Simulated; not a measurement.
Input

```yaml
crystal:
  lattice:
    - [3.620770298, 0.0, 0.0]
    - [-1.810385149, 3.1356790593, 0.0]
    - [0.0, 0.0, 5.9582003161]
  atoms:
    - { symbol: Bi, position: [0.3333333333, 0.6666666667, 0.25] }
    - { symbol: Bi, position: [0.6666666667, 0.3333333333, 0.75] }
hamiltonian:
  xc: rpbe
  pseudopotentials:
    kind: paw
    paw:
      Bi: "pseudopotentials/Bi.paw"
basis:
  ecutwfc: 420
  fft_grid_basis: typed
kpoints:
  mp_grid: { grid: [17, 17, 9], shift: [0, 0, 0] }
magnetization:
  spin_polarized: false
scf:
  occupations: { method: fermi_dirac, width: 0.1 }
output:
  stress: true
```

and its output:

```
Engine: dft, aarch64-unknown-linux-gnu
Pseudopotentials: kind: paw
Pseudopotential: Bi, paw, valence charge 15, recommended cutoff 420 eV (normal) 
Functional definition: RPBE
  parameter kappa = 0.804
  parameter beta = 0.06672455060314922
  exchange = rpbe_x(kappa = kappa, mu = beta*pi^2/3)
  correlation = pbe_c(beta = beta)
Crystal: 2 atoms, lattice volume = 67.647 Å³
Basis set: ecut = 420 eV, 1303 PW (Γ)
Bands: 19, of which v1, the nominal top of the filled ones, is band 15 counted from 1 (14 counted from 0)
Symmetry: 24 space group operations
Space group: P63/mmc (ITA 194), of the structure as read, at distance tolerance 4.1e-5 Å
k-points: 165 of 2601
Non-local potential: Bi, projectors of the file, l = 0: 2, l = 1: 2, l = 2: 2, l = 3: 2
PAW form: soft (Blöchl's): semilocal exchange-correlation on the pseudo side does not see the compensation charge
PAW frozen core: Bi, regenerated for the run's functional, and the local potential with it (the file was generated under x = pbe(κ = 0.804, μ = 0.2195149727645171), c = pbe(β = 0.06672455060314922))
PAW one-centre angular grid: Bi, 590 points (default); XC on 64 Gauss nodes
Initial density: superposition of atomic densities (neutral atoms: chi_scale 0, normalization atom), corrected by the library's trained network
Initial wavefunctions: pseudopotential atomic-orbital guess
Functional: x = rpbe, c = pbe(β = 0.06672455060314922)
SCF iter   1: F=—  HF=-24823.927440 eV  |F-HF|=—  |Δ(HF+E_count)|=         —  Δρ=2.31e-3  dr2=2.84e-3  ethr=1.77e-3  ⟨swp⟩=5.8  Hψ=15044  notcnv=0
SCF iter   2: F=—  HF=-24823.926219 eV  |F-HF|=—  |Δ(HF+E_count)|=   1.22e-3  Δρ=9.74e-4  dr2=5.54e-4  ethr=9.47e-6  ⟨swp⟩=2.2  Hψ=6764  notcnv=0
SCF iter   3: F=—  HF=-24823.926466 eV  |F-HF|=—  |Δ(HF+E_count)|=   2.47e-4  Δρ=3.87e-4  dr2=1.00e-4  ethr=1.85e-6  ⟨swp⟩=3.0  Hψ=5648  notcnv=0
SCF iter   4: F=—  HF=-24823.926537 eV  |F-HF|=—  |Δ(HF+E_count)|=   7.06e-5  Δρ=9.22e-5  dr2=4.78e-6  ethr=3.34e-7  ⟨swp⟩=2.6  Hψ=5835  notcnv=0
SCF iter   5: F=—  HF=-24823.926551 eV  |F-HF|=—  |Δ(HF+E_count)|=   1.42e-5  Δρ=1.82e-5  dr2=1.35e-7  ethr=1.59e-8  ⟨swp⟩=2.0  Hψ=5592  notcnv=0
SCF iter   6: F=-24823.926551 eV  HF=-24823.926551 eV  |F-HF|=9.24e-9  |Δ(HF+E_count)|=   1.53e-8  Δρ=6.43e-6  dr2=1.64e-8  ethr=3.33e-10  ⟨swp⟩=4.8  Hψ=10477  notcnv=0
SCF 1 converged in 6 iterations: F = -24823.926551 eV  dr2 = 1.64e-8
SCF converged after 6 iterations
Free energy (F): -24823.926551 eV
Harris-Foulkes:  -24823.926551 eV  (|F-HF|=9.24e-9)
Internal energy: -24823.883188 eV  (E = F + TS)
E sigma→0 (E₀):  -24823.904869 eV
Entropy (-TS):   -0.043363 eV (-21.681 meV/atom)
Fermi energy:    10.660277 eV
--- Per-component energies (eV) ---
  E_band       = -198.792705
  E_kinetic    = 601.141230
  E_local      = -2922.849526  (includes V_loc(G=0)·N_el)
  E_nonlocal   = 1119.674404
  E_hartree    = 930.597048
  E_xc         = -302.077121
  E_vxc        = -286.822936  (∫ρ·V_xc dr)
  E_paw        = -21357.038069  (= ΣΔE_a)
  E_vpaw       = -571.124286  (= ΣTr[D̂ρ^β])
  E_aug_tail   = -0.000832  (compensation charges beyond the density's cutoff)
  E_ewald      = -2893.446104
  E_core_change = 0.115784  (= ΣΔE_core)
  E_smearing   = -0.043363  (= −TS)
  E_closure    = -0.000000  (closes the sum)
  Σ components = -24823.926551   (vs F -24823.926551, Δ=0.00e0)
--- Stress (GPa, compression-positive) ---
       -1.802519      -0.000000       0.000000
       -0.000000      -1.802519       0.000000
        0.000000       0.000000      -1.363368
  P = ⅓ Tr σ = -1.6561 GPa (-16.561 kbar)
```

Time and hardware: the RPBE equation of state behind this (2 atoms in its input) took 4.8 s of wall time on 2 threads (processor not recorded). The program was a development build.
